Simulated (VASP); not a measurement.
# Mo4Se9 in VASP: a series of runs

The runs below take Mo4Se9 through single point, with PBE.

All numbers are computed with VASP 6.6.1; they aren't measurements. Logs are shortened: lines on timing, memory, paths and dates and some standing lists are left out, and cuts for length are marked.

### 1 The slab as given

The cell holds a slab with vacuum, 13 atoms: a = 6.640 Å, b = 6.640 Å, c = 15.150 Å, α = 90.00°, β = 90.00°, γ = 120.00°.

The cell was built by a generator and needn't be a form met in nature.

### 2 Single point, PBE

INCAR reads:

```
PREC = Accurate
ENCUT = 520
EDIFF = 1E-6
ISMEAR = -1
SIGMA = 0.05
LREAL = False
LASPH = True
NELM = 100
ALGO = Fast
ISIF = 2
LWAVE = False
LCHARG = True
GGA = PE
LELF = True
LVHAR = True
NBANDS = 67
```

KPOINTS reads:

```
Automatic mesh
0
Gamma
  2 2 1
```

POSCAR reads:

```
Mo4Se9
1.0
    6.6400000000      0.0000000000      0.0000000000
   -3.3200000000      5.7504090000      0.0000000000
    0.0000000000      0.0000000000     15.1500000000
Mo Se
4 9
Direct
    0.0140424722      0.0293337396      0.1665766997
    0.0143478305      0.5189926490      0.1653874587
    0.5080704247      0.0224712712      0.1668936634
    0.5079663179      0.5213516117      0.1677045545
    0.3418635136      0.1895089549      0.2781251485
    0.3442922258      0.1914955962      0.0562000000
    0.3412910085      0.6882753905      0.2772747195
    0.3456734641      0.6900312656      0.0559980198
    0.8424955339      0.1898374533      0.2770906931
    0.8400899763      0.1868239285      0.0555570957
    0.8568358329      0.6930430514      0.2747700330
    0.8444608918      0.6900549161      0.0588716832
   -0.0175264767     -0.2827047607      0.4173719472
```

Potentials or basis: VASP PAW PBE potentials, release 64 (Mo_sv, Se).

The run is started by

```console
$ cat potpaw_PBE.64/Mo_sv/POTCAR potpaw_PBE.64/Se/POTCAR > POTCAR
$ mpirun -np 1 vasp_std > vasp.out
```

OUTCAR:

```text
PREC = Accurate
   ENCUT = 520
   EDIFF = 1E-6
   ISMEAR = -1
   LREAL = False
   LASPH = True
   NELM = 100
   ISIF = 2
   GGA = PE

 ion  position               nearest neighbor table
   1  0.014  0.029  0.167-   6 2.53   5 2.53  11 2.54   9 2.54  10 2.54  12 2.54   2 3.25   4 3.27
                             3 3.30   3 3.34   4 3.37   2 3.39
   2  0.014  0.519  0.165-   8 2.53  11 2.53   7 2.53  10 2.53  12 2.54   9 2.54   1 3.25   4 3.27
                             3 3.31   3 3.33   4 3.37   1 3.39
   3  0.508  0.022  0.167-   6 2.54   8 2.55   9 2.55   7 2.55  10 2.55   5 2.55   1 3.30   2 3.31
                             4 3.31   4 3.33   2 3.33   1 3.34
   4  0.508  0.521  0.168-   7 2.54   5 2.54   6 2.54  12 2.54   8 2.55  11 2.58   2 3.27   1 3.27
                             3 3.31   3 3.33   1 3.37   2 3.37
   5  0.342  0.190  0.278-   1 2.53   4 2.54   3 2.55
   6  0.344  0.191  0.056-   1 2.53   4 2.54   3 2.54
   7  0.341  0.688  0.277-   2 2.53   4 2.54   3 2.55
   8  0.346  0.690  0.056-   2 2.53   3 2.55   4 2.55
   9  0.842  0.190  0.277-   2 2.54   1 2.54   3 2.55
  10  0.840  0.187  0.056-   2 2.53   1 2.54   3 2.55
  11  0.857  0.693  0.275-  13 2.29   2 2.53   1 2.54   4 2.58
  12  0.844  0.690  0.059-   2 2.54   4 2.54   1 2.54
  13  0.982  0.717  0.417-  11 2.29

  LATTYP: Found a hexagonal cell.
 ALAT       =     6.6400000000
 C/A-ratio  =     2.2816265060

  Lattice vectors:

 A1 = (   6.6400000000,   0.0000000000,   0.0000000000)
 A2 = (  -3.3200000000,   5.7504090000,   0.0000000000)
 A3 = (   0.0000000000,   0.0000000000,  15.1500000000)

Analysis of symmetry for initial positions (statically):
=====================================================================
 Subroutine PRICEL returns:
 Original cell was already a primitive cell.

 Routine SETGRP: Setting up the symmetry group for a
 hexagonal supercell.

 Subroutine GETGRP returns: Found  1 space group operations
 (whereof  1 operations were pure point group operations)
 out of a pool of 24 trial point group operations.

The static configuration has the point symmetry C_1 .

Analysis of symmetry for dynamics (positions and initial velocities):
=====================================================================
 Subroutine PRICEL returns:
 Original cell was already a primitive cell.

 Routine SETGRP: Setting up the symmetry group for a
 hexagonal supercell.

 Subroutine GETGRP returns: Found  1 space group operations
 (whereof  1 operations were pure point group operations)
 out of a pool of 24 trial point group operations.

The dynamic configuration has the point symmetry C_1 .

 Subroutine INISYM returns: Found  1 space group operations
 (whereof  1 operations are pure point group operations),
 and found     1 'primitive' translations

----------------------------------------------------------------------------------------

                                     Primitive cell

  volume of cell :     578.4681

  direct lattice vectors                    reciprocal lattice vectors
     6.640000000  0.000000000  0.000000000     0.150602410  0.086950337  0.000000000
    -3.320000000  5.750409000  0.000000000     0.000000000  0.173900674  0.000000000
     0.000000000  0.000000000 15.150000000     0.000000000  0.000000000  0.066006601

  length of vectors
     6.640000000  6.640000276 15.150000000     0.173900681  0.173900674  0.066006601

  position of ions in fractional coordinates (direct lattice)
     0.014042472  0.029333740  0.166576700
     0.014347831  0.518992649  0.165387459
     0.508070425  0.022471271  0.166893663
     0.507966318  0.521351612  0.167704554
     0.341863514  0.189508955  0.278125149
     0.344292226  0.191495596  0.056200000
     0.341291009  0.688275391  0.277274719
     0.345673464  0.690031266  0.055998020
     0.842495534  0.189837453  0.277090693
     0.840089976  0.186823928  0.055557096
     0.856835833  0.693043051  0.274770033
     0.844460892  0.690054916  0.058871683
     0.982473523  0.717295239  0.417371947

  ion indices of the primitive-cell ions
   primitive index   ion index
                 1           1
                 2           2
                 3           3
                 4           4
                 5           5
                 6           6
                 7           7
                 8           8
                 9           9
                10          10
                11          11
                12          12
                13          13

----------------------------------------------------------------------------------------

 KPOINTS: Automatic mesh

Automatic generation of k-mesh.
 Grid dimensions read from file:
 generate k-points for:    2    2    1

 Generating k-lattice:

  Cartesian coordinates                     Fractional coordinates (reciprocal lattice)
     0.075301205  0.043475168  0.000000000     0.500000000  0.000000000  0.000000000
     0.000000000  0.086950337  0.000000000     0.000000000  0.500000000  0.000000000
     0.000000000  0.000000000  0.066006601     0.000000000  0.000000000  1.000000000

  Length of vectors
     0.086950341  0.086950337  0.066006601

  Shift w.r.t. Gamma in fractional coordinates (k-lattice)
     0.000000000  0.000000000  0.000000000

 Subroutine IBZKPT returns following result:
 ===========================================

 Found      4 irreducible k-points:

 Following reciprocal coordinates:
            Coordinates               Weight
  0.000000  0.000000  0.000000      1.000000
  0.500000  0.000000  0.000000      1.000000
  0.000000  0.500000  0.000000      1.000000
  0.500000  0.500000  0.000000      1.000000
   k-points           NKPTS =      4   k-points in BZ     NKDIM =      4   number of bands    NBANDS=     67
   number of dos      NEDOS =    301   number of ions     NIONS =     13
   total plane-waves  NPLWV = 300000
   dimension x,y,z NGX =    50 NGY =   50 NGZ =  120
   dimension x,y,z NGXF=   100 NGYF=  100 NGZF=  240
   ions per type =               4   9
   NGX,Y,Z   is equivalent  to a cutoff of  12.52, 12.52, 13.17 a.u.
   NGXF,Y,Z  is equivalent  to a cutoff of  25.04, 25.04, 26.34 a.u.
 SYSTEM =  unknown system
   PREC   = accura    normal or accurate (medium, high low for compatibility)
   ISTART =      0    job   : 0-new  1-cont  2-samecut
   ICHARG =      2    charge: 1-file 2-atom 10-const
   ISPIN  =      1    spin polarized calculation?
   LNONCOLLINEAR =      F non collinear calculations
   LSORBIT =      F    spin-orbit coupling
   LASPH  =      T    aspherical Exc in radial PAW
   ENCUT  =  520.0 eV  38.22 Ry    6.18 a.u.  12.35 12.35 28.17*2*pi/ulx,y,z
   NELM   =    100;   NELMIN=  2; NELMDL= -5     # of ELM steps
   EDIFF  = 0.1E-05   stopping-criterion for ELM
   LREAL  =      F    real-space projection
   EDIFFG = 0.1E-04   stopping-criterion for IOM
   NSW    =      0    number of steps for IOM
   IBRION =     -1    ionic relax: 0-MD 1-quasi-New 2-CG
   NFREE  =      0    steps in history (QN), initial steepest desc. (CG)
   ISIF   =      2    stress and relaxation
   ISYM   =      2    0-nonsym 1-usesym 2-fastsym
   POTIM  = 0.5000    time-step for ionic-motion
   TEBEG  =    0.0;   TEEND  =   0.0 temperature during run
   PSTRESS=    0.0 pullay stress
   NELECT =     110.0000    total number of electrons
   NUPDOWN=      -1.0000    fix difference up-down
   EMIN   =  10.00;   EMAX   =-10.00  energy-range for DOS
   EFERMI =   0.00;   METHOD = LEGACY
   ISMEAR =    -1;   SIGMA  =   0.05  broadening in eV -4-tet -1-fermi 0-gaus
   EFERMI_NEDOS =   21; number of points for ismear=-14 and -15
   IALGO  =     68    algorithm
   IMIX   =      4    mixing-type and parameters
     AMIX     =   0.40;   BMIX     =  1.00
     AMIX_MAG =   1.60;   BMIX_MAG =  1.00
  volume/ion in A,a.u.               =      44.50       300.28
  Fermi-wavevector in a.u.,A,eV,Ry     =   0.941411  1.779009 12.058225  0.886255
  Thomas-Fermi vector in A             =   2.068919
   LORBIT       =      0    0 simple, 1 ext, 2 COOP (PROOUT), +10 PAW based schemes
   GGA     = PE    functional components
   LHFCALC =     F    Hartree Fock is set to
   AEXX    =    0.0000 exact exchange contribution
   IVDW    =     0    specifies the selected vdW correction
   LEPSILON=     F    determine dielectric tensor
   LRPA    =     F    only Hartree local field effects (RPA)
 non-spin polarized calculation
 RMM-DIIS sequential band-by-band and
  energy-cutoff  :      520.00
  volume of cell :      578.47
 maximum number of plane-waves:     15621
 NGX is ok and might be reduce to    50
   NGX = 25   NGY = 25   NGZ = 57

 number of electron     110.0000004 magnetization

 Free energy of the ion-electron system (eV)
  ---------------------------------------------------
  ext. energy  EPLUGINS =         0.00000000
  ---------------------------------------------------
  free energy    TOTEN  =       -82.11788213 eV

  energy without entropy =      -82.11780340  energy(sigma->0) =      -82.11784277

 E-fermi :   0.2241     XC(G=0):  -5.6789

 val. band max:       -0.2269500988   @ k =   0.0000   0.0000   0.0000
 cond. band min:       0.6852190158   @ k =   0.5000   0.0000   0.0000
 fundamental gap:      0.9121691146
 Fermi energy:         0.2240903132

 k-point     1 :       0.0000    0.0000    0.0000
  band No.  band energies     occupation
      1     -61.2514      2.00000
      2     -61.2352      2.00000
      3     -61.2301      2.00000
      4     -61.2007      2.00000
      5     -35.5045      2.00000
      6     -35.4783      2.00000
[... 59 lines left out ...]
     66       2.5984      0.00000
     67       3.2313      0.00000

 k-point     2 :       0.5000    0.0000    0.0000
  band No.  band energies     occupation
      1     -61.2461      2.00000
      2     -61.2355      2.00000
      3     -61.2342      2.00000
      4     -61.2016      2.00000
      5     -35.4468      2.00000
      6     -35.4347      2.00000
[... 59 lines left out ...]
     66       2.2501      0.00000
     67       3.1318      0.00000

 k-point     3 :       0.0000    0.5000    0.0000
  band No.  band energies     occupation
      1     -61.2448      2.00000
      2     -61.2397      2.00000
      3     -61.2313      2.00000
      4     -61.2017      2.00000
      5     -35.4541      2.00000
      6     -35.4358      2.00000
[... 59 lines left out ...]
     66       2.2358      0.00000
     67       2.4269      0.00000

 k-point     4 :       0.5000    0.5000    0.0000
  band No.  band energies     occupation
      1     -61.2429      2.00000
      2     -61.2424      2.00000
      3     -61.2304      2.00000
      4     -61.2018      2.00000
      5     -35.4629      2.00000
      6     -35.4216      2.00000
[... 59 lines left out ...]
     66       2.2834      0.00000
     67       2.4109      0.00000

------------------------ aborting loop because EDIFF is reached ----------------------------------------

  FORCE on cell =-STRESS in cart. coord.  units (eV):
  Direction    XX          YY          ZZ          XY          YZ          ZX
  --------------------------------------------------------------------------------------
  -------------------------------------------------------------------------------------
  Total        0.6545989      0.8436935      0.4026300     -0.1217660     -0.1563722     -2.0312303
  in kB        1.8130359      2.3367694      1.1151603     -0.3372540     -0.4331025     -5.6258780
  external PRESSURE =       1.7549885 kB  Pullay stress =       0.0000000 kB

 VOLUME and BASIS-vectors are now :
 -----------------------------------------------------------------------------
  energy-cutoff  :      520.00
  volume of cell :      578.47
      direct lattice vectors                 reciprocal lattice vectors
     6.640000000  0.000000000  0.000000000     0.150602410  0.086950337  0.000000000
    -3.320000000  5.750409000  0.000000000     0.000000000  0.173900674  0.000000000
     0.000000000  0.000000000 15.150000000     0.000000000  0.000000000  0.066006601

 POSITION                                       TOTAL-FORCE (eV/Angst)
 -----------------------------------------------------------------------------------
     -0.00415      0.16868      2.52364         0.038478      0.028406      0.031567
     -1.62779      2.98442      2.50562         0.073390      0.008245      0.014313
      3.29898      0.12922      2.52844         0.042273     -0.009415      0.024681
      1.64201      2.99799      2.54072         0.025171     -0.001852      0.042802
      1.64080      1.08975      4.21360         0.041762     -0.002888      0.038151
      1.65033      1.10118      0.85143         0.039260      0.004340     -0.032874
     -0.01890      3.95787      4.20071         0.071555     -0.016939      0.022603
      0.00437      3.96796      0.84837         0.066371      0.002714     -0.063790
      4.96391      1.09164      4.19792         0.036901      0.010526      0.006722
      4.95794      1.07431      0.84169         0.032961      0.000084     -0.055988
      3.38849      3.98528      4.16277         0.058021      0.003297     -0.037278
      3.31624      3.96810      0.89191         0.027131      0.006147     -0.019503
      4.14220      4.12474      6.32319        -0.553272     -0.032665      0.028594
 -----------------------------------------------------------------------------------
    total drift:                               -0.000739      0.000275     -0.000282

  FREE ENERGIE OF THE ION-ELECTRON SYSTEM (eV)
  ---------------------------------------------------
  free  energy   TOTEN  =       -82.1178821341 eV

  energy  without entropy=      -82.1178034030  energy(sigma->0) =      -82.11784277
```

It took 8 min on 1 thread of Intel Xeon Platinum 8488C (Sapphire Rapids), shared host; peak memory 0.66 GiB.

What came out:

```
Free energy            : -82.1179 eV
Largest force          : 0.555 eV/Å
Band gap on the k mesh : 0.91 eV, indirect (least direct gap 1.03 eV)
```

Forces on the atoms (eV/Å):
```
Mo   0.038  0.028  0.032
Mo   0.073  0.008  0.014
Mo   0.042 -0.009  0.025
Mo   0.025 -0.002  0.043
Se   0.042 -0.003  0.038
Se   0.039  0.004 -0.033
Se   0.072 -0.017  0.023
Se   0.066  0.003 -0.064
Se   0.037  0.011  0.007
Se   0.033  0.000 -0.056
Se   0.058  0.003 -0.037
Se   0.027  0.006 -0.020
Se  -0.553 -0.033  0.029
```

Levels at points of the mesh, in eV from the valence-band top:
| k point | band 53 | band 54 | band 55 | band 56 | band 57 | band 58 |
| --- | --- | --- | --- | --- | --- | --- |
| (0.00, 0.00, 0.00) | -0.51 | -0.25 | 0.00 | 1.56 | 1.60 | 1.68 |
| (0.50, 0.00, 0.00) | -0.59 | -0.24 | -0.12 | 0.91 | 1.64 | 1.67 |
| (0.00, 0.50, 0.00) | -0.71 | -0.31 | -0.12 | 0.95 | 1.58 | 1.72 |
| (0.50, 0.50, 0.00) | -0.75 | -0.28 | -0.20 | 1.05 | 1.58 | 1.67 |

Caveat: the k mesh is coarse (spacing up to 0.55 Å⁻¹), so the values aren't converged.

### 3 Single point, PBE

INCAR reads:

```
PREC = Accurate ; ENCUT = 520
EDIFF = 1E-6 ; ISMEAR = -1
SIGMA = 0.05 ; LREAL = False
LASPH = True ; NELM = 80
ALGO = Fast ; ISIF = 2
LWAVE = False ; LCHARG = False
GGA = PE ; NBANDS = 67
```

KPOINTS reads:

```
regular mesh
0
Gamma
  2 2 1
```

POSCAR reads:

```
Mo4Se9
1.0
    6.6400000000      0.0000000000      0.0000000000
   -3.3200000000      5.7504090000      0.0000000000
    0.0000000000      0.0000000000     15.1500000000
Mo Se
4 9
Direct
    0.0122246013      0.0220648653      0.1663986799
    0.0090166478      0.5186890185      0.1661489109
    0.5091026909      0.0219457433      0.1665036304
    0.5099121599      0.5208219102      0.1669935314
    0.3436176225      0.1880741005      0.2769847525
    0.3450496359      0.1904821031      0.0559840924
    0.3369305031      0.6921170303      0.2778416502
    0.3429553794      0.6873984094      0.0568127393
    0.8435851820      0.1877056049      0.2768644884
    0.8425593278      0.1858819086      0.0559252145
    0.8537022582      0.6919415645      0.2774341914
    0.8437263159      0.6873276318      0.0567651485
    0.1165203260     -0.2659346492      0.4171648185
```

Potentials or basis: VASP PAW PBE potentials, release 64 (Mo_sv, Se).

The run is started by

```console
$ cat potpaw_PBE.64/Mo_sv/POTCAR potpaw_PBE.64/Se/POTCAR > POTCAR
$ mpirun -np 1 vasp_std > vasp.out
```

Run time: 7.6 min. Hardware: 1 thread of Intel Xeon Platinum 8559C (Emerald Rapids), shared host; peak memory 0.66 GiB.

It converged, with:

* Free energy: -81.4588 eV
* Largest force: 0.056 eV/Å
* Band gap on the k mesh: none (metal or under the smearing width)

Forces on the atoms (eV/Å):
```
Mo   0.000 -0.018  0.010
Mo  -0.003  0.016  0.008
Mo  -0.003 -0.015  0.007
Mo   0.000  0.015  0.024
Se  -0.002 -0.001  0.027
Se  -0.003  0.008 -0.019
Se   0.001  0.005  0.034
Se   0.015 -0.008 -0.047
Se  -0.001  0.000 -0.001
Se  -0.001  0.009 -0.035
Se   0.008  0.010  0.055
Se  -0.021 -0.009 -0.046
Se   0.012 -0.013 -0.015
```

Levels at points of the mesh, in eV from the Fermi level:
| k point | band 53 | band 54 | band 55 | band 56 | band 57 | band 58 |
| --- | --- | --- | --- | --- | --- | --- |
| (0.00, 0.00, 0.00) | -0.85 | -0.68 | 0.06 | 0.31 | 1.37 | 1.41 |
| (0.50, 0.00, 0.00) | -0.91 | -0.64 | -0.32 | 0.07 | 1.30 | 1.39 |
| (0.00, 0.50, 0.00) | -0.96 | -0.73 | -0.33 | 0.03 | 1.32 | 1.47 |
| (0.50, 0.50, 0.00) | -0.91 | -0.64 | -0.32 | 0.06 | 1.30 | 1.39 |

Caveat: the k mesh is coarse (spacing up to 0.55 Å⁻¹), so the values aren't converged.

(Continued in part 2 of 2.)
